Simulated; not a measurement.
An input:

```yaml
crystal:
  lattice:
    - [3.5561452287, -2.1274589715, 0.0]
    - [3.5561452287, 2.1274589715, 0.0]
    - [0.0, 0.0, 8.7699810166]
  atoms:
    - { symbol: Br, position: [0.8608174711, 0.1391825289, 0.1157818195] }
    - { symbol: Br, position: [0.6391825289, 0.3608174711, 0.6157818195] }
    - { symbol: Br, position: [0.1391825289, 0.8608174711, 0.8842181805] }
    - { symbol: Br, position: [0.3608174711, 0.6391825289, 0.3842181805] }
hamiltonian:
  xc: r2scan
  pseudopotentials:
    kind: paw
    paw:
      Br: "pseudopotentials/Br.paw"
basis:
  ecutwfc: 500
  fft_grid_basis: typed
kpoints:
  mp_grid: { grid: [5, 5, 3], shift: [0, 0, 0] }
magnetization:
  spin_polarized: false
scf:
  occupations: { method: fermi_dirac, width: 0.05 }
  lower_state_search: "off"
output:
  stress: true
```

Output

```
Engine: dft, aarch64-unknown-linux-gnu
Pseudopotentials: kind: paw
Pseudopotential: Br, paw, valence charge 7, recommended cutoff 500 eV (meta_gga) 
Functional definition: r2SCAN
  parameter k0 = 0.174
  parameter k1 = 0.065
  parameter a1 = 4.9479
  exchange = r2scan_x(k0 = k0, k1 = k1, a1 = a1)
  correlation = r2scan_c
Crystal: 4 atoms, lattice volume = 132.700 Å³
Basis set: ecut = 500 eV, 3373 PW (Γ), exchange–correlation on 128×128×256 points (64 copies of the dense FFT grid, shifted against one another)
Bands: 18, of which v1, the nominal top of the filled ones, is band 14 counted from 1 (13 counted from 0)
Symmetry: 8 space group operations
Space group: Cmce (ITA 64), of the structure as read, at distance tolerance 5.1e-5 Å
k-points: 18 of 75
Non-local potential: Br, projectors of the file, l = 0: 2, l = 1: 2, l = 2: 2
PAW form: soft (Blöchl's): semilocal exchange-correlation on the pseudo side does not see the compensation charge
PAW frozen core: Br, regenerated for the run's functional (the file was generated under x = pbe(κ = 0.804, μ = 0.2195149727645171), c = pbe(β = 0.06672455060314922))
PAW one-centre angular grid: Br, 302 points (default); XC on 160 Gauss nodes
Initial density: superposition of atomic densities (neutral atoms: chi_scale 0, normalization atom), corrected by the library's trained network
Initial wavefunctions: pseudopotential atomic-orbital guess
Functional: x = r2scan, c = r2scan; τ floored in thin density (d = 2e-4 eV/Å³)
SCF iter   1: F=-11171.431970 eV  HF=-11171.421215 eV  |F-HF|=1.08e-2  |Δ(HF+E_count)|=         —  Δρ=2.79e-3  dr2=7.05e-3  dr2_τ=3.04e-2  ethr=1.77e-3  ⟨swp⟩=6.4  Hψ=1969  notcnv=0
SCF iter   2: F=-11171.433952 eV  HF=-11171.433807 eV  |F-HF|=1.45e-4  |Δ(HF+E_count)|=   1.26e-2  Δρ=1.46e-3  dr2=1.91e-3  dr2_τ=4.66e-5  ethr=2.52e-5  ⟨swp⟩=2.0  Hψ=861  notcnv=0
SCF iter   3: F=-11171.434168 eV  HF=-11171.434116 eV  |F-HF|=5.20e-5  |Δ(HF+E_count)|=   3.09e-4  Δρ=1.73e-4  dr2=3.45e-5  dr2_τ=5.28e-6  ethr=6.82e-6  ⟨swp⟩=2.0  Hψ=648  notcnv=0
SCF iter   4: F=-11171.434178 eV  HF=-11171.434175 eV  |F-HF|=3.54e-6  |Δ(HF+E_count)|=   5.90e-5  Δρ=5.54e-5  dr2=3.80e-6  dr2_τ=2.21e-7  ethr=1.23e-7  ⟨swp⟩=2.0  Hψ=543  notcnv=0
iter 5 did not close the SCF: its close was put off for the readings that it lacked (scf_convergence_deferred on its scf_iter line)
SCF iter   5: F=-11171.434179 eV  HF=-11171.434179 eV  |F-HF|=6.86e-8  |Δ(HF+E_count)|=   4.20e-6  Δρ=8.50e-6  dr2=9.37e-8  dr2_τ=1.07e-8  ethr=1.36e-8  ⟨swp⟩=2.0  Hψ=540  notcnv=0
SCF iter   6: F=-11171.434179 eV  HF=-11171.434179 eV  |F-HF|=3.54e-9  |Δ(HF+E_count)|=   8.07e-8  Δρ=1.68e-6  dr2=6.19e-9  dr2_τ=7.78e-10  ethr=3.35e-10  ⟨swp⟩=3.1  Hψ=1475  notcnv=0
SCF 1 converged in 6 iterations: F = -11171.434179 eV  dr2 = 6.19e-9
SCF converged after 6 iterations
Free energy (F): -11171.434179 eV
Harris-Foulkes:  -11171.434179 eV  (|F-HF|=3.54e-9)
Internal energy: -11171.434179 eV  (E = F + TS)
E sigma→0 (E₀):  -11171.434179 eV
Fermi energy:    2.289394 eV
--- Per-component energies (eV) ---
  E_band       = -122.190250
  E_kinetic    = 528.123676
  E_local      = -925.566555  (includes V_loc(G=0)·N_el)
  E_nonlocal   = 279.562937
  E_hartree    = 233.279997
  E_xc         = -996.060403
  E_vxc        = -449.450148  (∫ρ·V_xc dr)
  E_paw        = -9082.361300  (= ΣΔE_a)
  E_vpaw       = -44.354586  (= ΣTr[D̂ρ^β])
  E_aug_tail   = -0.000000  (compensation charges beyond the density's cutoff)
  E_vtau       = 22.934469  (kinetic-family band-sum trace: ∫τ·v_τ [+ j·A + Jᵃ·Aᵃ] dr)
  E_ewald      = -1207.779756
  E_core_change = -0.632775  (= ΣΔE_core)
  E_smearing   = -0.000000  (= −TS)
  E_closure    = -0.000000  (closes the sum)
  Σ components = -11171.434179   (vs F -11171.434179, Δ=0.00e0)
--- Stress (GPa, compression-positive) ---
       -0.011533       0.000000       0.000000
        0.000000      -0.034393       0.000000
        0.000000       0.000000      -0.007643
  P = ⅓ Tr σ = -0.0179 GPa (-0.179 kbar)
```

Launched by

```sh
dft run input.yaml --threads 2 --pin off --max-ram 5120MiB --backend cpu --events-out ev --progress --plain --runs-dir out
```

On 2 threads of Arm Neoverse V2 (shared host) this took about 3.5 s of wall time and 6.8 s of CPU time, with 0.63 GiB at the peak.
